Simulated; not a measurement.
# FeS: frozen-core PAW against all-electron methods

```
Fe S
1.0
     0.00000    2.47179    2.47179
     2.47179    0.00000    2.47179
     2.47179    2.47179    0.00000
Fe S
1 1
Direct
  0.00000 0.00000 0.00000
  0.25000 0.25000 0.25000
```

Atom numbers follow the list: Fe1, S2.

The cell was built from the zincblende type and relaxed in the same program, and has space group F-43m; it needn't be a known or the stable phase.

Other magnetic orders may lie lower; this is the state that the run reached.

Methods: DFT, PBE, PAW with the program's default frozen-core files, scalar-relativistic; DFT, PBE, all-electron LAPW, scalar-relativistic.

For PAW: a Γ-centred 14×14×14 k mesh, Fermi–Dirac smearing of 0.08 eV, cutoff 420 eV, spin-polarised from start moments Fe1 3 μB. LAPW targets a basis error of 1 meV/atom. The runs share mesh, smearing and spin set-up. Plane-wave (PAW) pressures include the program's estimate of the Pulay term.

Stress and pressure are positive in compression.

Levels count from the Fermi level.

PAW results:

```json
{"quantity": "pressure (GPa)", "PAW": "-0.04"}
{"quantity": "moment of the cell (μB)", "PAW": "0.358"}
{"quantity": "highest filled spin-up level at L (eV)", "PAW": "-1.132"}
{"quantity": "lowest empty spin-up level at L (eV)", "PAW": "1.208"}
{"quantity": "highest filled spin-up level at U (eV)", "PAW": "-0.126"}
{"quantity": "lowest empty spin-up level at U (eV)", "PAW": "0.235"}
{"quantity": "highest filled spin-up level at W (eV)", "PAW": "-0.432"}
{"quantity": "lowest empty spin-up level at W (eV)", "PAW": "0.456"}
```

(1) What does all-electron LAPW give for the same quantities?

Results:

(1) 
| quantity | LAPW |
| --- | --- |
| pressure (GPa) | 0.07 |
| moment of the cell (μB) | 0.391 |
| highest filled spin-up level at L (eV) | -1.153 |
| lowest empty spin-up level at L (eV) | 1.194 |
| highest filled spin-up level at U (eV) | -0.139 |
| lowest empty spin-up level at U (eV) | 0.223 |
| highest filled spin-up level at W (eV) | -0.456 |
| lowest empty spin-up level at W (eV) | 0.448 |

Timing: of two timed runs behind this (inputs of 2 atoms), the shorter took 35 s of wall time and the longer 97 s, on one thread of Intel Xeon Platinum 8488C (Sapphire Rapids). Launch command: `dft run input.yaml --threads 1 --pin off --max-ram 3072MiB --backend cpu --events-out ev --progress --plain --runs-dir out`. The hosts were shared, and the program was a development build.
